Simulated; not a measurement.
## BaC2 (CaC2-type structure)

Method: PBE, scalar-relativistic; no spin polarisation; PAW, 420 eV, Γ-centred 12×12×12 mesh, 0.05 eV Gaussian smearing; PAW files: the program's generated set soft_2.

```
CELL_PARAMETERS angstrom
-2.19619 2.19619 3.61810
2.19619 -2.19619 3.61810
2.19619 2.19619 -3.61810
ATOMIC_POSITIONS crystal
Ba 0.00000 0.00000 0.00000
C 0.41273 0.41273 0.00000
C 0.58727 0.58727 0.00000
```

This is a trial structure made by placing the elements on a prototype's sites, so it needn't be the stable form.

Cell and atoms are those of this level's equilibrium.

Elastic constants come from the stress of slightly strained cells with relaxed atoms, in GPa, Voigt order xx, yy, zz, yz, xz, xy in the Cartesian frame of the vectors above.

```
 66.8  26.6  15.2   0.0   0.0   0.0
 26.6  66.8  15.2   0.0   0.0   0.0
 15.2  15.2 134.2   0.0   0.0   0.0
  0.0   0.0   0.0 -10.1   0.0   0.0
  0.0   0.0   0.0   0.0 -10.1   0.0
  0.0   0.0   0.0   0.0   0.0  28.1
```

**Question.** Is the crystal mechanically stable, and what are its polycrystalline moduli?

**Answer.** Unstable: the tensor has an eigenvalue of -10.1 GPa, so some strain lowers the energy and averaged moduli mean nothing. This holds for the static lattice at 0 K; thermal motion can hold such a phase at higher temperature.

Cost: 6.5 min on 2 threads of Arm Neoverse V1 (shared host), peak memory 0.7 GiB.

For elements this heavy, spin–orbit coupling would shift levels and gaps; it isn't included here.
